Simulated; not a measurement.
**Formation energy of TiAu**

```
Ti Au
1.0
     3.26373    0.00000    0.00000
     0.00000    3.26373    0.00000
     0.00000    0.00000    3.26373
Ti Au
1 1
Direct
  0.50000 0.50000 0.50000
  0.00000 0.00000 0.00000
```

The cell comes from a relaxation on PAW files under the same functional, begun from a database entry that needn't be the ground state.

Level of theory: DFT with PBE, scalar-relativistic, in the program; a Γ-centred 13×13×13 k mesh, Fermi–Dirac smearing of 0.05 eV, no spin polarisation. LAPW: all electrons, basis error target 0.5 meV/atom; PAW: frozen-core files, cutoff 420 eV.

The elements are taken as Au fcc, Ti hcp, each relaxed on PAW files under the same functional and computed by the same method as the compound; zero-point and thermal terms are left out.

Spin–orbit coupling is left out, which matters for the heavy atoms.

Q: Give the formation energy by each method, with the residual pressure at this cell and the LAPW gap.

A: 

```csv
method,ΔE(formation) (eV/atom),P at this cell (GPa),gap (eV)
LAPW,-0.318,-0.05,0.00
PAW,-0.317,-0.03,–
```

Q: Give the LAPW value for one formula unit in kJ/mol.

A: -0.318 eV/atom × 2 atoms × 96.485 kJ/(mol·eV) = -61.4 kJ/mol, at zero temperature and without zero-point motion.

Q: How does the cell move when LAPW relaxes it further?

A: The volume goes from 17.383 to 17.376 Å³/atom (-0.04 %).

Cost: 3 timed runs behind this (inputs of 2 atoms) took 4.6 to 67 s of wall time each, on one thread of Arm Neoverse V2. Launch command: `dft run input.yaml --threads 1 --pin off --max-ram 2048MiB --backend cpu --events-out ev --progress --plain --runs-dir out`. The hosts were shared, so the times are rough. The program was a development build.
